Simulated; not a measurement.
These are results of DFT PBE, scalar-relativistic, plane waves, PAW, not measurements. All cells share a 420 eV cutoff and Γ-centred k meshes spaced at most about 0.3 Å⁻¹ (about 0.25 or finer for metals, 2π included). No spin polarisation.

Formation energies are uncorrected and refer to the elements' standard structures at the same level (O₂ as a molecule).

All energies are static (0 K, no zero-point motion). The comparison covers the computed candidates alone. Kohn–Sham gaps at this level usually fall short of measured ones. The reference form of S is held partly by dispersion forces, which this level lacks.

A search for MgCd2SO2 gave 5 distinct relaxed structures. Coordination counts O or S atoms around Cd and Mg (for each partner element, those within 1.25 times its shortest distance or 1.15 times the sum of covalent radii, where it is the nearest in units of that sum or under 1.3; a plus sign parts groups by distance over the sum of covalent radii). Cells relaxed within their symmetry can be saddle points.

**Question.** What is the best candidate for MgCd2SO2?

**Answer.** The one with space group I4/mmm (No. 139), reached from: random cell. It has a = 4.255 Å, c = 10.968 Å, 16.5 Å³/atom, a gap of 0.19 eV on the mesh. Mg has 2 O at 1.95 Å and 4 S at 3.01 Å; around Cd lie 4 O at 2.27 Å; S is surrounded by 4 Mg at 3.01 Å; around O lie 1 Mg at 1.95 Å and 4 Cd at 2.27 Å. Its energy over the elements is −1.090 eV/atom. It lies below the elements, which doesn't yet make it stable against other compounds or structures. An observed structure of this formula, if there is one, may be missing.

```yaml
crystal:
  lattice:
    - [-2.12761, 2.12761, 5.48383]
    - [2.12761, -2.12761, 5.48383]
    - [2.12761, 2.12761, -5.48383]
  atoms:
    - { symbol: Mg, position: [0.50000, 0.50000, 0.00000] }
    - { symbol: Cd, position: [0.75000, 0.25000, 0.50000] }
    - { symbol: Cd, position: [0.25000, 0.75000, 0.50000] }
    - { symbol: S, position: [0.00000, 0.00000, 0.00000] }
    - { symbol: O, position: [0.32213, 0.32213, 0.00000] }
    - { symbol: O, position: [0.67787, 0.67787, 0.00000] }
```

**Question.** How much higher is the Pmmm structure with 16.5 Å³/atom and coordination Mg 2+2, Cd 4 (reached from: LiCa2NiN2 type (Pmmm))?

**Answer.** 0.49 eV/atom. It has no gap on its mesh.

**Question.** How much higher is the P4mm structure with 19.2 Å³/atom and coordination Mg 1, Cd 1+2 (reached from: random cell)?

**Answer.** 1.04 eV/atom. It has no gap on its mesh.
